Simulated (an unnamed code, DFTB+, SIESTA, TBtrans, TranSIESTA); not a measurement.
# N2 in line between two C chains (relaxed at zero bias, lead layers held): electron transport, part 2 of 3

A study of how the conductance of N2 in line between two C chains (relaxed at zero bias, lead layers held) changes with the level of theory. The current runs along the third cell vector; the first and last atoms are layers of the leads.

SIESTA 5.4.2, the unnamed code, TranSIESTA 5.4.2, TBtrans 5.4.2 and DFTB+ 25.1 with libNEGF; PBE, numerical atomic orbitals (DZP), PseudoDojo norm-conserving files converted to PSML; other levels are named step by step (the session's first sound run).

So far, transmission at the Fermi level: step 3 (the same cell by plane waves, PBE) 1.85; step 6 (TBtrans, PBE PseudoDojo norm-conserving, case PBE, DZP) 1.82. Also open channels of the lead: step 6 2.00.

## Step 8: T(E) at 0 V, case basis SZ

This step: PBE, numerical atomic orbitals (SZ), PseudoDojo norm-conserving files converted to PSML; open system by non-equilibrium Green functions (TBtrans 5.4.2).

The input, TBT.fdf:

```
TS.Voltage 0 eV
%block TBT.k
  1 0 0 0.0
  0 1 0 0.0
  0 0 1 0.0
%endblock TBT.k
%block TBT.Contour.line
  from -2.0125 eV to 2.0125 eV
  delta 0.025 eV
  method mid-rule
%endblock TBT.Contour.line
TBT.T.Bulk true
TBT.DOS.Gf true
TBT.T.Eig 3
TBT.Elecs.Eta 0.0001 eV
TBT.DOS.A true
TBT.Current.Orb true
%include DEV.fdf
```

Run with:

```console
> OMP_NUM_THREADS=1 tbtrans TBT.fdf > szp.tbt0.out
```

One spin. Transmission against energy, zero at the Fermi level:

```
energy (eV)  transmission
     -2.000          1.85
     -1.900          1.85
     -1.800          1.85
     -1.700          1.85
     -1.600          1.85
     -1.500          1.85
     -1.400          1.85
     -1.300          1.85
     -1.200          1.84
     -1.100          1.84
     -1.000          1.84
     -0.900          1.84
     -0.800          1.84
     -0.700          1.84
     -0.600          1.83
     -0.500          1.83
     -0.400          1.83
     -0.300          1.82
     -0.200          1.82
     -0.100          1.82
      0.000          1.82
      0.100          1.81
      0.200          1.81
      0.300          1.80
      0.400          1.80
      0.500          1.80
      0.600          1.79
      0.700          1.79
      0.800          1.78
      0.900          1.78
      1.000          1.77
      1.100          1.77
      1.200          1.76
      1.300          1.76
      1.400          1.75
      1.500          1.74
      1.600          1.74
      1.700          1.73
      1.800          1.72
      1.900          1.72
      2.000          1.71
```

The conductance is 1.82 G0, within 0.5 % of that of the case PBE, DZP. The largest eigenchannels at the Fermi level pass 0.91 and 0.91.

## Step 9: The source contact

This step: DFTB with the mio-1-1 Slater-Koster set, self-consistent charges, non-equilibrium Green functions with a Poisson solver (DFTB+ 25.1 with libNEGF).

Changed here: DFTB, mio. A cheaper Hamiltonian on the same geometry shows what the approximation costs. DFTB+ wants the junction with two more principal layers on either side as contacts, as in geo.gen. Each contact's Hamiltonian, charges and Fermi level come from a bulk run of its two layers; for a wire the k-points stand on the first axis by the program's rule. The drain runs alike.

The input, dftb_in.hsd:

```
Geometry = GenFormat {
  <<< "geo.gen"
}
Transport {
  Device {
    AtomRange = 1 18
    FirstLayerAtoms = 1 7 13
  }
  Contact {
    Id = "source"
    AtomRange = 19 30
  }
  Contact {
    Id = "drain"
    AtomRange = 31 42
  }
  Task = ContactHamiltonian {
    ContactId = "source"
  }
}
Hamiltonian = DFTB {
  SCC = Yes
  SccTolerance = 1e-05
  MaxSccIterations = 250
  Mixer = Broyden {
    MixingParameter = 0.05
  }
  SlaterKosterFiles = Type2FileNames {
    Prefix = "skf/"
    Separator = "-"
    Suffix = ".skf"
  }
  MaxAngularMomentum {
    C = "p"
    N = "p"
  }
  TruncateSKRange = {
    SKMaxDistance [Angstrom] = 5.76
    HardCutoff = Yes
  }
  Filling = Fermi {
    Temperature [K] = 300
  }
  KPointsAndWeights = SupercellFolding {
    24 0 0
    0 1 0
    0 0 1
    0.5 0.0 0.0
  }
}
ParserOptions {
  ParserVersion = 14
}
```

The input, geo.gen:

```
42 C
  C N
   1 1     4.500000     4.500000     0.640000
   2 1     4.500000     4.500000     1.920000
   3 1     4.500000     4.500000     3.200000
   4 1     4.500000     4.500000     4.480000
   5 1     4.500000     4.500000     5.760000
   6 1     4.500000     4.500000     7.040000
   7 1     4.500000     4.500000     8.323226
   8 1     4.500000     4.500000     9.603877
   9 2     4.500000     4.500000    10.821261
  10 2     4.500000     4.500000    12.030537
  11 1     4.500000     4.500000    13.247927
  12 1     4.500000     4.500000    14.528571
  13 1     4.500000     4.500000    15.811800
  14 1     4.500000     4.500000    17.091800
  15 1     4.500000     4.500000    18.371800
  16 1     4.500000     4.500000    19.651800
  17 1     4.500000     4.500000    20.931800
  18 1     4.500000     4.500000    22.211800
  19 1     4.500000     4.500000    -7.040000
  20 1     4.500000     4.500000    -5.760000
  21 1     4.500000     4.500000    -4.480000
  22 1     4.500000     4.500000    -3.200000
  23 1     4.500000     4.500000    -1.920000
  24 1     4.500000     4.500000    -0.640000
  25 1     4.500000     4.500000   -14.720000
  26 1     4.500000     4.500000   -13.440000
  27 1     4.500000     4.500000   -12.160000
  28 1     4.500000     4.500000   -10.880000
  29 1     4.500000     4.500000    -9.600000
  30 1     4.500000     4.500000    -8.320000
  31 1     4.500000     4.500000    23.491800
  32 1     4.500000     4.500000    24.771800
  33 1     4.500000     4.500000    26.051800
  34 1     4.500000     4.500000    27.331800
  35 1     4.500000     4.500000    28.611800
  36 1     4.500000     4.500000    29.891800
  37 1     4.500000     4.500000    31.171800
  38 1     4.500000     4.500000    32.451800
  39 1     4.500000     4.500000    33.731800
  40 1     4.500000     4.500000    35.011800
  41 1     4.500000     4.500000    36.291800
  42 1     4.500000     4.500000    37.571800
```

Run with:

```console
> OMP_NUM_THREADS=1 dftb+ > mio11.source.out
```

Numbers from this step:

```yaml
fermi_energy: -4.966 eV
```

## Step 10: Transmission at zero bias, case DFTB, mio

Changed here: DFTB, mio. A cheaper Hamiltonian on the same geometry shows what the approximation costs. The hoppings are cut so that a layer touches its neighbours alone. The energy range is centred on the contact run's Fermi level.

Edit dftb_in.hsd of step 9 so:

```diff
@@ -11,2 +11,4 @@
     AtomRange = 19 30
+    Potential [eV] = 0
+    Temperature [K] = 300
   }
@@ -15,6 +17,6 @@
     AtomRange = 31 42
+    Potential [eV] = 0
+    Temperature [K] = 300
   }
-  Task = ContactHamiltonian {
-    ContactId = "source"
-  }
+  Task = UploadContacts {}
 }
@@ -43,7 +45,25 @@
   }
-  KPointsAndWeights = SupercellFolding {
-    24 0 0
-    0 1 0
-    0 0 1
-    0.5 0.0 0.0
+  Electrostatics = Poisson {
+    PoissonBox [Angstrom] = 14.00 14.00 22.85
+    MinimalGrid [Angstrom] = 0.5 0.5 0.5
+    PoissonAccuracy = 1e-6
+    SavePotential = Yes
+  }
+  Solver = GreensFunction {
+    Delta = 1e-05
+    ContourPoints = 20 20
+    LowestEnergy [eV] = -40.0
+    RealAxisStep [eV] = 0.02
+    EnclosedPoles = 3
+  }
+}
+Analysis {
+  TunnelingAndDos {
+    EnergyRange [eV] = -6.9659 -2.9659
+    EnergyStep [eV] = 0.025
+    Delta = 1e-05
+    Region {
+      Atoms = 7:12
+      Label = "channel"
+    }
   }
```

geo.gen is that of step 9.

Run with:

```console
> OMP_NUM_THREADS=1 dftb+ > mio11.v0.out
```

One spin. Transmission against energy, zero at the Fermi level:

```
energy (eV)  transmission
     -2.000          1.84
     -1.900          1.83
     -1.800          1.83
     -1.700          1.83
     -1.600          1.83
     -1.500          1.83
     -1.400          1.83
     -1.300          1.83
     -1.200          1.83
     -1.100          1.84
     -1.000          1.84
     -0.900          1.84
     -0.800          1.84
     -0.700          1.84
     -0.600          1.84
     -0.500          1.84
     -0.400          1.84
     -0.350          1.84
     -0.300          1.84
     -0.200          1.84
     -0.100          1.84
      0.000          1.84
      0.100          1.84
      0.200          1.84
      0.300          1.83
      0.400          1.83
      0.500          1.83
      0.600          1.82
      0.700          1.82
      0.800          1.81
      0.900          1.81
      1.000          1.80
      1.100          1.80
      1.200          1.79
      1.300          1.79
      1.400          1.79
      1.500          1.78
      1.600          1.78
      1.700          1.78
      1.800          1.77
      1.900          1.77
      2.000          1.77
```

The conductance is 1.84 G0, 1.1 % over that of the case PBE, DZP.

## Step 11: T(E) at 0 V, case DFTB without charge response

This step: DFTB with the cp2k-nonscc Slater-Koster set, no charge response, Green functions (DFTB+ 25.1 with libNEGF).

Changed here: DFTB without charge response. A cheaper Hamiltonian on the same geometry shows what the approximation costs. The hoppings are cut so that a layer touches its neighbours alone. The energy range is centred on the contact run's Fermi level.

The input, dftb_in.hsd:

```
Geometry = GenFormat {
  <<< "geo.gen"
}
Transport {
  Device {
    AtomRange = 1 18
    FirstLayerAtoms = 1 7 13
  }
  Contact {
    Id = "source"
    AtomRange = 19 30
    Potential [eV] = 0
    Temperature [K] = 300
  }
  Contact {
    Id = "drain"
    AtomRange = 31 42
    Potential [eV] = 0
    Temperature [K] = 300
  }
  Task = UploadContacts {}
}
Hamiltonian = DFTB {
  SCC = No
  SlaterKosterFiles = Type2FileNames {
    Prefix = "skf/"
    Separator = "-"
    Suffix = ".skf"
  }
  MaxAngularMomentum {
    C = "p"
    N = "p"
  }
  PolynomialRepulsive = SetForAll { Yes }
  TruncateSKRange = {
    SKMaxDistance [Angstrom] = 5.76
    HardCutoff = Yes
  }
  Filling = Fermi {
    Temperature [K] = 300
  }
  Solver = TransportOnly {}
}
Analysis {
  TunnelingAndDos {
    EnergyRange [eV] = -7.0591 -3.0591
    EnergyStep [eV] = 0.025
    Delta = 1e-05
    Region {
      Atoms = 7:12
      Label = "channel"
    }
  }
}
ParserOptions {
  ParserVersion = 14
}
```

geo.gen is that of step 10.

Run with:

```console
> OMP_NUM_THREADS=1 dftb+ > cp2knonscc.v0.out
```

One spin. The transmission by energy, zero at the Fermi level:

```
energy (eV)  transmission
     -2.000          1.97
     -1.900          1.97
     -1.800          1.97
     -1.700          1.96
     -1.600          1.96
     -1.500          1.96
     -1.400          1.96
     -1.300          1.95
     -1.200          1.95
     -1.100          1.95
     -1.000          1.94
     -0.900          1.94
     -0.800          1.94
     -0.700          1.94
     -0.600          1.93
     -0.500          1.93
     -0.400          1.93
     -0.300          1.93
     -0.200          1.92
     -0.100          1.92
      0.000          1.92
      0.100          1.92
      0.200          1.91
      0.300          1.91
      0.400          1.91
      0.500          1.91
      0.600          1.90
      0.700          1.90
      0.800          1.90
      0.900          1.90
      1.000          1.90
      1.100          1.89
      1.200          1.89
      1.300          1.89
      1.400          1.89
      1.500          1.89
      1.600          1.88
      1.700          1.88
      1.800          1.88
      1.900          1.88
      2.000          1.88
```

The conductance is 1.92 G0, 5.4 % over that of the case PBE, DZP.

## Step 12: The junction as a periodic cell, case GFN1-xTB

This step: GFN1-xTB Hamiltonian of the periodic cell between leads' self-energies (DFTB+ 25.1).

Changed here: GFN1-xTB. A cheaper Hamiltonian on the same geometry shows what the approximation costs. The periodic cell gives self-consistent charges, from which the Hamiltonian is then written out; one principal layer of the lead was run in the same way.

The input, dftb_in.hsd:

```
Geometry = GenFormat {
  <<< "geo.gen"
}
Hamiltonian = xTB {
  Method = "GFN1-xTB"
  SccTolerance = 1e-06
  MaxSccIterations = 300
  Mixer = Broyden {
    MixingParameter = 0.1
  }
  Filling = Fermi {
    Temperature [K] = 300
  }
  KPointsAndWeights = SupercellFolding {
    1 0 0
    0 1 0
    0 0 2
    0.0 0.0 0.0
  }
}
Options {
  WriteChargesAsText = Yes
}
Analysis {
  MullikenAnalysis = Yes
  PrintForces = Yes
}
ParserOptions {
  ParserVersion = 14
}
```

The input, geo.gen:

```
18 S
  C N
   1 1     4.500000     4.500000     0.640000
   2 1     4.500000     4.500000     1.920000
   3 1     4.500000     4.500000     3.200000
   4 1     4.500000     4.500000     4.480000
   5 1     4.500000     4.500000     5.760000
   6 1     4.500000     4.500000     7.040000
   7 1     4.500000     4.500000     8.323226
   8 1     4.500000     4.500000     9.603877
   9 2     4.500000     4.500000    10.821261
  10 2     4.500000     4.500000    12.030537
  11 1     4.500000     4.500000    13.247927
  12 1     4.500000     4.500000    14.528571
  13 1     4.500000     4.500000    15.811800
  14 1     4.500000     4.500000    17.091800
  15 1     4.500000     4.500000    18.371800
  16 1     4.500000     4.500000    19.651800
  17 1     4.500000     4.500000    20.931800
  18 1     4.500000     4.500000    22.211800
  0.0 0.0 0.0
  9.000000 0.000000 0.000000
  0.000000 9.000000 0.000000
  0.000000 0.000000 22.851800
```

Run with:

```console
> OMP_NUM_THREADS=1 dftb+ > dftb.out
```

Numbers from this step:

```yaml
fermi_energy: -9.855 eV
```

## Step 13: T(E) at 0 V, case GFN1-xTB

The input, run.py:

```python
import json, re
import numpy as np
from numpy.linalg import inv, eigh, eigvalsh

Ha = 27.211386
n_lead, slices = 6, [0, 6, 12]      # atoms of a principal layer; first atom of each slice of the device
order = list(range(18))      # atoms of the device by height
energies = np.arange(-2.0125, 2.0125 + 1e-9, 0.025)
eta, temperature, mesh, align = 0.0001, 300, (1, 1), True


def read(path):
    """Blocks (atom, neighbour, cell, matrix) of hamreal1.dat or overreal.dat."""
    words = re.sub(r'#.*', '', open(path).read()).split()
    n = int(words[0])
    norb = [int(w) for w in words[3:1 + 3 * n:3]]
    blocks, i = [], 1 + 3 * n
    while i < len(words):
        a, b, cell = int(words[i]) - 1, int(words[i + 2]) - 1, [int(w) for w in words[i + 3:i + 6]]
        m = np.array(words[i + 6:i + 6 + norb[a] * norb[b]], float).reshape(norb[a], norb[b])
        blocks.append((a, b, cell, m))
        i += 6 + m.size
    return np.r_[0, np.cumsum(norb)], blocks


def matrix(data, k, R):
    """The block between cell 0 and cell R along the current, at wave vector k across it."""
    at, blocks = data
    M = np.zeros((at[-1], at[-1]), complex)
    for a, b, c, m in blocks:
        phase = np.exp(2j * np.pi * (k[0] * c[0] + k[1] * c[1]))
        if c[2] == R:
            M[at[a]:at[a + 1], at[b]:at[b + 1]] += m * phase
        if c[2] == -R and a != b:      # a pair of unlike atoms is listed once
            M[at[b]:at[b + 1], at[a]:at[a + 1]] += m.T * phase.conjugate()
    return M


def fermi_level(folder):
    return float(re.search(r'Fermi level:.*H +(\S+) eV', open(folder + '/detailed.out').read())[1])


def surface(a0, a1):
    es, e, a, b = a0.copy(), a0.copy(), a1[0].copy(), a1[1].copy()
    for _ in range(200):
        g = inv(e)
        ag, bg = a @ g, b @ g
        es, e = es - ag @ b, e - ag @ b - bg @ a
        a, b = -ag @ a, -bg @ b
        if abs(a).max() < 1e-11:
            break
    return inv(es)


files = {f: [read(f'{f}/{x}') for x in ('hamreal1.dat', 'overreal.dat')] for f in ('lead', 'device')}
fermi = fermi_level('device')
at = files['device'][0][0]
cut = [np.concatenate([np.arange(at[a], at[a + 1]) for a in order[i:j]]) for i, j in zip(slices, slices[1:] + [len(order)])]
points = [(i, j) for i in range(mesh[0]) for j in range(mesh[1]) if (i, j) <= (-i % mesh[0], -j % mesh[1])]
weights = [(1 if (i, j) == (-i % mesh[0], -j % mesh[1]) else 2) / (mesh[0] * mesh[1]) for i, j in points]
T, N, top, tail, dropped = np.zeros(len(energies)), np.zeros(len(energies)), np.zeros((3, len(energies))), 0.0, 0.0
for (i, j), w in zip(points, weights):
    k = (i / mesh[0], j / mesh[1])
    H, S = Ha * matrix(files['device'][0], k, 0), matrix(files['device'][1], k, 0)
    (H0, H1, H2), (S0, S1) = [Ha * matrix(files['lead'][0], k, R) for R in range(3)], [matrix(files['lead'][1], k, R) for R in range(2)]
    n = len(H0)
    shift = np.mean(np.diag(H)[:n] - np.diag(H0)).real if align else fermi - fermi_level('lead')
    H0, H1, zero = H0 + shift * S0, H1 + shift * S1, fermi_level('lead') + shift
    tail = max(tail, abs(H2).max())
    dropped = max([dropped] + [abs(H[np.ix_(a, b)]).max() for a, b in zip(cut, cut[2:])])
    for m, e in enumerate(energies):
        z = zero + e + 1j * eta
        a0, up, down = z * S0 - H0, z * S1 - H1, z * S1.conj().T - H1.conj().T
        sl, sr = down @ surface(a0, (down, up)) @ up, up @ surface(a0, (up, down)) @ down
        gl, gr = 1j * (sl - sl.conj().T), 1j * (sr - sr.conj().T)
        A = (zero + e) * S - H
        g = g1 = inv(A[np.ix_(cut[0], cut[0])] - sl)
        for a, b in zip(cut, cut[1:]):
            v = A[np.ix_(a, b)]
            g = inv(A[np.ix_(b, b)] - v.conj().T @ g @ v - (sr if b is cut[-1] else 0))
            g1 = -g1 @ v @ g
        x, u = eigh(gl)
        root = u * np.sqrt(x.clip(0))
        t = eigvalsh(root.conj().T @ g1 @ gr @ g1.conj().T @ root)[::-1].clip(0)
        bulk = inv(a0 - sl - sr)
        T[m] += w * t.sum()
        N[m] += w * np.trace(gl @ bulk @ gr @ bulk.conj().T).real
        top[:, m] += w * t[:3]

print(f'orbitals: device {at[-1]}, principal layer {n}; slices {len(cut)}; k points {len(points)}')
print(f'Fermi level of the device cell {fermi:.4f} eV; shift of the lead {shift:.4f} eV; zero of energy (Fermi level of the lead) {zero:.4f} eV')
print(f'largest element left out: past the next layer of the lead {tail:.1e} eV, between slices {dropped:.1e} eV')
print('  E-E_F (eV)   T (one spin)   channels   three largest eigenchannels')
for row in zip(energies, T, N, *top):
    print('%10.3f  %12.4e  %9.4f  %10.3e %10.3e %10.3e' % row)
kT = 8.617333e-5 * temperature
fine = np.linspace(energies[0], energies[-1], 6001)
y = np.exp(np.interp(fine, energies, np.log(T + 1e-30)))
f = 1 / (1 + np.exp(np.clip(fine / kT, -200, 200)))
G = np.trapezoid(y * f * (1 - f) / kT, fine)
seebeck = -np.trapezoid(y * f * (1 - f) / kT * fine, fine) / (G * temperature) * 1e6
print(f'conductance at {temperature} K: {G:.5g} G0 a cell; thermopower {seebeck:.4g} uV/K')
json.dump(dict(E=energies.tolist(), T=T.tolist(), N=N.tolist(), top=top.tolist(), G=G, seebeck=seebeck, tail=tail, dropped=dropped,
               shift=shift, orbitals=int(at[-1]), lead=n), open('result.json', 'w'))
```

device/dftb_in.hsd, as its differences from dftb_in.hsd of step 12:

```diff
@@ -19,9 +19,7 @@
   }
+  ReadInitialCharges = Yes
 }
 Options {
-  WriteChargesAsText = Yes
-}
-Analysis {
-  MullikenAnalysis = Yes
-  PrintForces = Yes
+  ReadChargesAsText = Yes
+  WriteRealHS = Yes
 }
```

Run with:

```console
> (cd lead && OMP_NUM_THREADS=1 dftb+ > dump.out)
> (cd device && OMP_NUM_THREADS=1 dftb+ > dump.out)
> OMP_NUM_THREADS=1 python run.py
```

One spin. Transmission against energy, zero at the Fermi level:

energy (eV), transmission and a bar from the least value:
```
   -1.988       1.89 ##############################
   -1.913       1.89 ##############################
   -1.812       1.88 ##############################
   -1.712       1.88 #############################
   -1.613       1.88 #############################
   -1.512       1.87 #############################
   -1.413       1.87 ############################
   -1.312       1.87 ############################
   -1.212       1.86 ###########################
   -1.113       1.86 ###########################
   -1.012       1.86 ###########################
   -0.912       1.86 ###########################
   -0.812       1.86 ###########################
   -0.713       1.86 ###########################
   -0.613       1.86 ###########################
   -0.512       1.86 ##########################
   -0.412       1.86 ##########################
   -0.312       1.85 ##########################
   -0.212       1.85 ##########################
   -0.113       1.85 ##########################
   -0.013       1.85 #########################
    0.113       1.84 #########################
    0.212       1.83 ########################
    0.312       1.82 #######################
    0.412       1.81 ######################
    0.512       1.80 ####################
    0.613       1.79 ###################
    0.713       1.78 ##################
    0.812       1.77 ################
    0.912       1.75 ###############
    0.988       1.74 #############
    1.113       1.73 ###########
    1.212       1.71 ##########
    1.288       1.70 #########
    1.413       1.69 #######
    1.488       1.68 ######
    1.613       1.67 ####
    1.712       1.66 ###
    1.788       1.65 ##
    1.913       1.64 #
    1.988       1.63
```

The conductance is 1.85 G0, 1.4 % over that of the case PBE, DZP. The largest eigenchannels at the Fermi level pass 0.92 and 0.92.

## Step 14: The junction as a periodic cell, case GFN2-xTB

This step: GFN2-xTB Hamiltonian of the periodic cell between leads' self-energies (DFTB+ 25.1).

Changed here: GFN2-xTB. A cheaper Hamiltonian on the same geometry shows what the approximation costs.

Edit dftb_in.hsd of step 12 so:

```diff
@@ -4,3 +4,3 @@
 Hamiltonian = xTB {
-  Method = "GFN1-xTB"
+  Method = "GFN2-xTB"
   SccTolerance = 1e-06
```

geo.gen is that of step 12.

Run with:

```console
> OMP_NUM_THREADS=1 dftb+ > dftb.out
```

This step gave:

- Fermi energy: -8.956 eV

(Continued in part 3 of 3.)

[Logs are printed without paths, hosts, clocks, repeated set-up lines and the standing remarks that a program may print on its own settings, such as how far it seeks lower states.]

[Hosts, paths, dates, database ids (printed as entryN), source tags and the programs' standing remarks are cut or masked in the printed files.]
